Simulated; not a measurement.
## Relaxing PbO

Theory: DFT PBE, scalar-relativistic, plane waves, PAW. Cutoff 420 eV, Γ-centred k mesh, Gaussian smearing, no spin polarisation in the final step.

The start puts PbO on the sites of a reported PdO cell (P4_2/mmc, No. 131), with Pb in place of Pd, at a guessed volume.

```
CELL_PARAMETERS angstrom
3.85075 0.00000 0.00000
0.00000 3.85075 0.00000
0.00000 0.00000 6.77070
ATOMIC_POSITIONS crystal
Pb 0.50000 0.00000 0.00000
Pb 0.00000 0.50000 0.50000
O 0.00000 0.00000 0.25000
O 0.00000 0.00000 0.75000
```

Cell and atoms relax at zero pressure; the relaxation can't lower the symmetry of the start. After a coarse first stage the cell is made exact in the group found at 0.06 Å.

Energies over the elements count from the elements' standard structures at the same level (O₂ as a molecule), with no empirical corrections.

Which crystal results?

It keeps P4_2/mmc (No. 131). Conventional cell: a = 3.565 Å, c = 6.621 Å. Pb has 4 O at 2.43 Å; around O lie 4 Pb at 2.43 Å.

```cif
data_structure
_symmetry_space_group_name_H-M 'P4_2/mmc'
_symmetry_Int_Tables_number 131
_cell_length_a 3.5654
_cell_length_b 3.5654
_cell_length_c 6.6206
_cell_angle_alpha 90.000
_cell_angle_beta 90.000
_cell_angle_gamma 90.000
_cell_volume 84.16
loop_
_atom_site_label
_atom_site_type_symbol
_atom_site_symmetry_multiplicity
_atom_site_Wyckoff_symbol
_atom_site_fract_x
_atom_site_fract_y
_atom_site_fract_z
_atom_site_occupancy
Pb1 Pb 2 d 0.50000 0.00000 0.00000 1
O1 O 2 e 0.00000 0.00000 0.25000 1
```

What are its volume, energy, density and gap?

The volume per atom is 21.04 Å³ and the density is 8.81 g/cm³. The energy over the elements is -0.71 eV/atom and the gap on the 14×14×8 mesh is 0 eV (a metal).

The final run used a 14×14×8 mesh on its 4-atom cell and 0.10 eV smearing. For metals, differences of a few meV/atom aren't resolved. Spin–orbit coupling is left out. Symmetry constrained the relaxation, so the result can be a saddle point.

Cost: 4 runs of about 1.8 core-minutes in all, on Arm Neoverse V1 (shared hosts).